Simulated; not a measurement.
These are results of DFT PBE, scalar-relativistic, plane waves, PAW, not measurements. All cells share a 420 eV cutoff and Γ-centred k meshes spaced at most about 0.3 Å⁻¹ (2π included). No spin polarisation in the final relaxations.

These are static total energies at zero pressure.

Compare these two cells of HfTi₂O₆, each relaxed at this level.

A.

```
Hf Ti O
1.0
    -1.74209    1.74209    7.39311
     1.74209   -1.74209    7.39311
     1.74209    1.74209   -7.39311
Hf Ti O
1 2 6
Direct
  0.50000 0.50000 0.00000
  0.83118 0.83118 0.00000
  0.16882 0.16882 0.00000
  0.91275 0.41275 0.50000
  0.58725 0.08725 0.50000
  0.25000 0.75000 0.50000
  0.08725 0.58725 0.50000
  0.75000 0.25000 0.50000
  0.41275 0.91275 0.50000
```

B.

```
Hf Ti O
1.0
     3.51279    0.00000    0.00000
    -1.75639    3.04217    0.00000
     0.00000    0.00000    8.39608
Hf Ti O
1 2 6
Direct
  0.00000 0.00000 0.00000
  0.66667 0.33333 0.34373
  0.33333 0.66667 0.65627
  0.33333 0.66667 0.42032
  0.00000 0.00000 0.73390
  0.66667 0.33333 0.09207
  0.66667 0.33333 0.57968
  0.33333 0.66667 0.90793
  0.00000 0.00000 0.26610
```

Task: Which arrangement of the elements on these sites is preferred, and by what margin?

Result: B is lower, by 16 meV/atom. The two share one framework of sites and differ in which element sits where. A has Hf and Ti ordered on fluorite sites, space group I4/mmm (No. 139), 10.0 Å³/atom and a gap of 1.25 eV on its mesh; B has Hf and Ti ordered on fluorite sites, space group P-3m1 (No. 164), 10.0 Å³/atom and a gap of 1.53 eV. Counting O atoms around Hf and Ti (those within 1.25 times the shortest such distance or 1.15 times the sum of covalent radii), A and B both have Hf 8, Ti 8. In A, around Hf lie 8 O at 2.17 Å, 4 Hf at 3.48 Å and 8 Ti at 3.51 Å; around Ti lie 8 O at 2.12 Å, 8 Ti at 3.44–3.48 Å and 4 Hf at 3.51 Å; O on a site of symmetry 2mm is surrounded by 2 Ti at 2.12 Å, 2 Hf at 2.17 Å and 6 O at 2.41–2.58 Å; 1 more site not described. In B, Hf is surrounded by 8 O at 2.17–2.23 Å, 6 Hf at 3.51 Å and 6 Ti at 3.53 Å; Ti has 1 O at 1.98 Å, 7 O at 2.11–2.13 Å, 9 Ti at 3.32–3.51 Å and 3 Hf at 3.53 Å; O on its first site has 1 Ti at 1.98 Å, 3 Ti at 2.13 Å and 6 O at 2.41–2.43 Å; 2 more sites not described. Both come from invented guesses.

These runs have no spin–orbit coupling, which can matter for Hf. Kohn–Sham gaps at this level usually fall short of measured ones. Cells relaxed within their symmetry can be saddle points.

Time and hardware: of two of the runs behind this (PBE cell relaxation; inputs of 9 atoms), the shorter took 1.9 min of wall time and the longer 7.6 min, on one thread of Intel Xeon at 2.5 GHz (Skylake/Cascade Lake). Launch command: `dft run input.yaml --threads 1 --pin off --max-ram 2560MiB --backend cpu --events-out ev --progress --plain --runs-dir out`. The hosts were shared with other jobs. The program was a development build.
